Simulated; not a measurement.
**WO2 at a changed volume: Coordination and O-17 quadrupole coupling**

Cell: a refined structure from the COD, relaxed with PBE at fixed cell and then changed (volume scaled by 0.96, ions relaxed).

Space group P2_1/c (No. 14); a = 5.4883, b = 4.8324, c = 5.5878 Å, β = 120.44°.

```csv
site,Wyckoff,site symmetry,x,y,z
W,4e,1,0.7687,0.0075,0.7836
O5,4e,1,0.8795,0.7916,0.1274
O9,4e,1,0.6147,0.3119,0.9013
```

One atom of each set is listed.

Computed with an electronic-structure code: DFT, PBE, plane waves and PAW, scalar-relativistic, collinear spin, 420 eV cutoff, Γ-centred 8×8×8 k-points, Fermi–Dirac smearing 0.05 eV. Start moments as typed (μB): 2 on each W, none on the rest.

Q(O-17) = -25.58 mb.

Task: Order the O environments from the weakest to the strongest quadrupole coupling.
A. O5: 3 W at 1.94–1.99 Å; also 1 W at 3.16 Å
B. O9: 3 W at 1.97–2.05 Å; also 1 W at 3.30 Å

Result: B (1.48 MHz, η = 0.72), A (1.85 MHz, η = 0.55).

At O9 V_zz stands upright on the plane through its three neighbours (within 2°).

With no gap above 0.1 eV, as in a metal, the gradients converge slowly in k; expect changes of a tenth or more on a denser mesh. Without spin–orbit coupling the gradients at and beside W can be off by some per cent, at some sites by more. At this changed cell the PBE pressure is 19 GPa. The start moments die out, and the run ends without spin.

The run behind this (12 atoms in its input) needed 6.1 min on 4 threads of Intel Xeon Platinum 8259CL (Skylake/Cascade Lake), with a peak memory of 2.6 GiB. Launch command: `dft run input.yaml --threads 4 --pin off --max-ram 8192MiB --backend cpu --events-out ev --progress --plain --runs-dir out`. The host was shared, so the time is rough. The program was a development build.
